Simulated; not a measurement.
**Levels of theory for LaYN2 (ordering on wurtzite)**

All numbers come from an electronic-structure code. The cell comes from a prototype generator: it can be a known phase or a hypothetical one. No magnetic order is allowed.

LaYN2 as one 4-atom ordering (P3m1) on the wurtzite lattice, relaxed with r2SCAN. Space group P3m1 (No. 156), trigonal; a = 4.052 Å, c = 5.543 Å in the conventional setting, 19.70 Å³ an atom. Around Y lie 4 N at 2.25–2.36 Å; around La lie 4 N at 2.38–2.55 Å; around N lie 1 Y at 2.25 Å and 3 La at 2.38 Å; around N lie 3 Y at 2.36 Å and 1 La at 2.55 Å.

```
Y La N
1.0
     4.05155    0.00000    0.00000
    -2.02577    3.50874    0.00000
     0.00000    0.00000    5.54345
Y La N
1 1 2
Direct
  0.33333 0.66667 0.97675
  0.66667 0.33333 0.46486
  0.33333 0.66667 0.38338
  0.66667 0.33333 0.92500
```

Relaxed lattice by functional, symmetry kept:

| functional | k mesh | a (Å) | c (Å) | volume (Å³/atom) |
| --- | --- | --- | --- | --- |
| PBE | 6×6×4 | 4.027 | 5.674 | 19.92 |
| r2SCAN | 6×6×4 | 4.052 | 5.543 | 19.70 |

On this one geometry the levels give:

| level | k mesh | gap (eV) | kind | edges | least direct gap (eV) |
| --- | --- | --- | --- | --- | --- |
| PBE | 12×12×6 | 1.81 | indirect | H → Γ | 1.92 |
| PBE+SOC | 12×12×6 | 1.69 | indirect | H → Γ | 1.92 |
| r2SCAN | 12×12×6 | 2.16 | indirect | H → Γ | 2.29 |
| HSE06 | 6×6×4 | 2.81 | indirect | H → Γ | 2.97 |
| PBE0 | 6×6×4 | 3.50 | indirect | H → Γ | 3.65 |

PBE: smearing of 0.02 eV; the others have fixed occupations.
Wave cutoffs: 420 eV, 500 eV (r2SCAN).

The HSE06 gap is indirect, 2.81 eV (H to Γ), below the direct gap of 2.97 eV at Γ. Spin-orbit coupling changes the PBE gap by -0.12 eV, to 1.69 eV.

r2SCAN covers 35 % of the step from PBE to HSE06, while HSE06 needs about 7 times r2SCAN's cost (on a coarser mesh). For gaps to 0.1 eV, spin-orbit coupling (up to 0.12 eV here) has to be included. Among these functionals the gap stays indirect.

Only the levels marked +SOC include spin-orbit coupling.

The meshes of the hybrids are coarse, so their gaps aren't converged to the digits shown.

Timing: 7 timed runs behind this (inputs of 4 atoms) needed 3.9 to 67 s of wall time each (median 14 s), on 2 threads of AMD EPYC 9R45 (Zen 5). For example: PBE band structure, 3.9 s; r2SCAN single point, 8.7 s; PBE relaxation, 12 s; r2SCAN relaxation, 14 s; HSE06 single point, 66 s; PBE0 single point, 67 s. Launch command: `dft run input.yaml --threads 2 --pin off --max-ram 2211MiB --backend cpu --events-out ev --progress --plain --runs-dir out`. This isn't a like-for-like benchmark. The hosts were shared, so the times are rough. The program was a development build.
